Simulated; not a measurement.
O started in the widest void in chalcopyrite ZnSiP2, 65 atoms, charge 0

All numbers come from an electronic-structure code (PAW, plane waves, no spin–orbit coupling) at the single k point (¼, ¼, ¼) without its symmetry partners. The atoms were relaxed with PBEsol in a fixed cell; other functionals are single points on those atoms unless said otherwise. The valence top and gap of the host come from the perfect supercell at Γ, which can miss a band edge that doesn't fold there, PBEsol gap 1.13 eV, HSE06 gap 1.97 eV, r²SCAN gap 1.50 eV.

Cell: a = 10.705 Å, b = 10.705 Å, c = 10.445 Å, α = 90.00°, β = 90.00°, γ = 90.00°.

Nearest atoms after relaxation, from the placed atom (for vacancies from the middle of the vacant sites): P at 1.57 Å, Zn at 1.90 Å, Si at 2.67 Å, P at 2.67 Å, Si at 3.07 Å, P at 3.18 Å, Si at 3.22 Å, P at 3.23 Å.

Chemical potentials μ are those of reference phases of the elements at zero temperature by the same functional (the usual solids, diamond for C, grey Sn, and the molecules H2, N2, O2, F2, Cl2, Br2 and S8).

```tsv
functional	E(defect) − E(host) − Σ nμ + q·E_VBM (eV)	monopole (eV)	alignment (eV)	formation energy at E_F = VBM (eV)	moment (μB)	wall time, shared host
PBEsol	-1.23	0.00	0.00	-1.23	0 (no spin)	13 s on NVIDIA GB200 (relaxation)
```

Estimate the formation energy and moment that HSE06 gives on these atoms.

-0.90 eV at E_F = VBM, moment 0 (no spin). r²SCAN gives -1.09 eV.

HSE06 one-electron levels near the gap (the ten most localised at most), from the host's valence top:

```csv
level (eV),spin,filling,atoms sharing it,element of the atom with most weight
-0.21,both,2.00,53.2,spread
```

r²SCAN one-electron levels near the gap (the ten most localised at most), from the host's valence top:

```
level (eV)  spin  filling  atoms sharing it  element of the atom with most weight
     -0.21  both     2.00              53.6                                spread
```

All elements are taken at their own reference at once; growth conditions shift these energies, within the limits that competing phases set.

One k point and a cell of this size can leave errors of several tenths of an eV in such numbers.
